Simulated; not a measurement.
A Ga vacancy next to an Sb vacancy in zincblende GaSb, 62 atoms, charge 0

The calculation used DFT, PBEsol, PAW, plane waves.

Command:

```sh
dft run in.yaml --threads 8 --pin off --max-ram 118750MiB --runs-dir r --events-out ev --progress --plain --backend cuda --devices 0, --max-vram 170GiB
```

The input less its lattice and atoms:

```yaml
crystal:
  symmetry: { detect: false }
kpoints:
  mp_grid: { grid: [1, 1, 1], shift: [0.25, 0.25, 0.25] }
hamiltonian:
  xc: pbesol
scf:
  occupations: { method: fermi_dirac, width: 0.01 }
relax:
  f_tol: 0.03
  max_steps: 80
  escape_saddle: false
  adjacent_minimum: "off"
output:
  forces: true
  eigenvalues: true
  populations: true
```

Start:

```xyz
62
Lattice="12.2268 0.0000 0.0000 0.0000 12.2268 0.0000 0.0000 0.0000 12.2268" Properties=species:S:1:pos:R:3 pbc="T T T"
Ga   12.2145   12.2190    0.0152
Ga   12.1864   12.2174    6.0806
Ga    0.0075    6.1387   12.2089
Ga    0.0048    6.1216    6.1120
Ga    6.1140    0.0205   12.2060
Ga    6.0832    0.0274    6.1247
Ga    6.0869    6.1318   12.2030
Ga    3.0481    3.0401   12.2132
Ga    3.0415    3.0626    6.1129
Ga    3.0537    9.1610    0.0012
Ga    3.0888    9.1518    6.1157
Ga    9.1347    3.0546    0.0247
Ga    9.2078    3.0733    6.0979
Ga    9.1490    9.1863   12.2141
Ga    9.1612    9.1877    6.1455
Ga    3.0379   12.2247    3.0495
Ga    3.0907   12.2035    9.1819
Ga    3.0375    6.1056    3.0308
Ga    3.0653    6.1187    9.2071
Ga    9.1413    0.0220    3.0591
Ga    9.1605   12.2116    9.1991
Ga    9.1681    6.0999    3.0549
Ga    9.1726    6.1185    9.1607
Ga    0.0112    3.0272    3.0248
Ga    0.0110    3.0661    9.1520
Ga   12.1910    9.1610    3.0551
Ga    0.0115    9.1700    9.1949
Ga    6.0963    3.0535    3.0472
Ga    6.1413    3.0374    9.1746
Ga    6.1234    9.1981    3.0586
Ga    6.1368    9.1419    9.1684
Sb    1.5227    1.5288    1.5453
Sb    1.5219    1.5377    7.6301
Sb    1.5211    7.6225    1.5339
Sb    1.5284    7.6478    7.5976
Sb    7.6144    1.5352    1.5432
Sb    7.6449    1.5397    7.6573
Sb    7.6372    7.6055    1.5174
Sb    4.5879    4.5729    1.5766
Sb    4.5680    4.6028    7.6575
Sb    4.5680   10.6792    1.5040
Sb    4.5543   10.7141    7.6310
Sb   10.6837    4.5992    1.5418
Sb   10.7330    4.6032    7.6049
Sb   10.6749   10.7150    1.5268
Sb   10.7127   10.6922    7.6377
Sb    4.6336    1.5288    4.5993
Sb    4.6004    1.5184   10.6984
Sb    4.5818    7.6256    4.6066
Sb    4.6020    7.6127   10.7119
Sb   10.7254    1.5403    4.5352
Sb   10.7110    1.5066   10.6780
Sb   10.6651    7.6494    4.5644
Sb   10.7163    7.6608   10.6817
Sb    1.5352    4.5942    4.5905
Sb    1.5306    4.5959   10.6930
Sb    1.4938   10.6988    4.6032
Sb    1.5085   10.6940   10.7040
Sb    7.6324    4.5945    4.5432
Sb    7.6570    4.5660   10.7403
Sb    7.6257   10.7164    4.5939
Sb    7.6457   10.7056   10.6862
```

Steps:

| step | energy less the first (eV) | largest force component (eV/Å) |
| --- | --- | --- |
| start | 0.000 | 0.649 |
| 1 | -0.567 | 0.353 |
| 2 | -0.712 | 0.045 |
| 3 | -0.719 | 0.019 |
| 4 | -0.720 | 0.020 |

A structure on the way, about -0.57 eV from the start:

```
Ga Sb
1.0
    12.22679    0.00000    0.00000
     0.00000   12.22679    0.00000
     0.00000    0.00000   12.22679
Ga Sb
31 31
Direct
  0.99936 0.00023 0.00034
  0.99991 0.99969 0.49944
  0.99901 0.49977 0.99976
  0.00119 0.50100 0.49877
  0.49904 0.99942 0.00003
  0.49923 0.00219 0.50063
  0.49937 0.49908 0.00162
  0.25117 0.25168 0.00060
  0.25270 0.25326 0.50350
  0.25052 0.74966 0.99982
  0.25331 0.74487 0.49540
  0.75121 0.25074 0.99915
  0.74585 0.25412 0.49519
  0.74936 0.74938 0.00034
  0.74575 0.74666 0.50770
  0.25092 0.99995 0.25209
  0.25042 0.99885 0.74976
  0.25240 0.50321 0.25336
  0.25238 0.49621 0.74504
  0.74895 0.99922 0.25165
  0.75007 0.00057 0.74971
  0.74568 0.49543 0.25216
  0.74560 0.50746 0.74606
  0.00092 0.25176 0.25002
  0.99946 0.25056 0.74939
  0.99788 0.75063 0.25169
  0.00105 0.74984 0.74863
  0.50245 0.25321 0.25293
  0.49778 0.25411 0.74481
  0.49691 0.74540 0.25335
  0.50896 0.74491 0.74291
  0.12599 0.12478 0.12353
  0.12496 0.12270 0.62392
  0.12388 0.62512 0.12527
  0.12686 0.62489 0.62713
  0.62354 0.12470 0.12424
  0.62720 0.12630 0.62342
  0.62455 0.62615 0.12587
  0.37406 0.37551 0.12406
  0.38257 0.38109 0.61607
  0.37433 0.87525 0.12541
  0.37818 0.87007 0.62405
  0.87623 0.37419 0.12311
  0.87083 0.37841 0.62392
  0.87300 0.87429 0.12535
  0.87342 0.87527 0.62660
  0.37196 0.12708 0.37470
  0.37398 0.12577 0.87367
  0.38326 0.61459 0.38026
  0.37735 0.62472 0.87062
  0.87370 0.12496 0.37465
  0.87360 0.12747 0.87580
  0.87002 0.62276 0.37873
  0.87347 0.62597 0.87412
  0.12521 0.37424 0.37389
  0.12399 0.37392 0.87507
  0.12572 0.87339 0.37387
  0.12618 0.87456 0.87506
  0.61512 0.38201 0.38353
  0.62347 0.37818 0.87113
  0.62258 0.87207 0.37970
  0.62401 0.87384 0.87422
```

End:

```
Ga Sb
1.0
    12.22679    0.00000    0.00000
     0.00000   12.22679    0.00000
     0.00000    0.00000   12.22679
Ga Sb
31 31
Direct
  0.00036 0.00058 0.00037
  0.00087 0.00109 0.49958
  0.00091 0.49983 0.00093
  0.99923 0.49947 0.49938
  0.49972 0.00089 0.00066
  0.49861 0.99971 0.49923
  0.49857 0.49943 0.99954
  0.25039 0.25053 0.99926
  0.25369 0.25419 0.50261
  0.25372 0.74918 0.99697
  0.25427 0.74345 0.49617
  0.74910 0.25347 0.99740
  0.74282 0.25461 0.49516
  0.75013 0.75097 0.00075
  0.74087 0.74185 0.51619
  0.25017 0.99945 0.25017
  0.25377 0.99718 0.74903
  0.25385 0.50325 0.25422
  0.25445 0.49692 0.74317
  0.74908 0.99748 0.25319
  0.75019 0.00081 0.75101
  0.74256 0.49549 0.25489
  0.74096 0.51625 0.74155
  0.99937 0.25018 0.24996
  0.99708 0.25376 0.74908
  0.99701 0.74933 0.25346
  0.00050 0.75089 0.75072
  0.50359 0.25450 0.25433
  0.49663 0.25496 0.74238
  0.49618 0.74259 0.25496
  0.51911 0.73904 0.73826
  0.12508 0.12510 0.12476
  0.12611 0.12624 0.62548
  0.12614 0.62565 0.12610
  0.12470 0.62462 0.62429
  0.62507 0.12629 0.12612
  0.62419 0.12517 0.62383
  0.62395 0.62389 0.12533
  0.37435 0.37458 0.12567
  0.38557 0.38689 0.60893
  0.37509 0.87267 0.12596
  0.38028 0.86761 0.62354
  0.87268 0.37528 0.12589
  0.86757 0.37976 0.62294
  0.87457 0.87488 0.12596
  0.87404 0.87468 0.62521
  0.37437 0.12562 0.37424
  0.37515 0.12617 0.87246
  0.38578 0.60885 0.38749
  0.38053 0.62397 0.86743
  0.87286 0.12584 0.37498
  0.87462 0.12621 0.87470
  0.86762 0.62322 0.37975
  0.87400 0.62524 0.87453
  0.12479 0.37472 0.37439
  0.12574 0.37533 0.87272
  0.12557 0.87303 0.37512
  0.12605 0.87495 0.87476
  0.60789 0.38732 0.38778
  0.62296 0.37993 0.86845
  0.62290 0.86858 0.37967
  0.62402 0.87377 0.87373
```

The calculation finished and met its thresholds.

Time: 8.1 s of wall time on one NVIDIA GB200 with 8 processor threads, on a host shared with other runs; peak host memory 2.1 GiB.

How much energy did the relaxation gain, and which atom moved most?

0.72 eV in 4 steps, from a start with small random displacements; atom 59 (Sb) moved 0.31 Å, the median atom 0.04 Å (drift of the whole cell removed).

The run had no spin, and a state with a moment may lie lower. The one k point has no symmetry partners, which can distort the end along one axis.
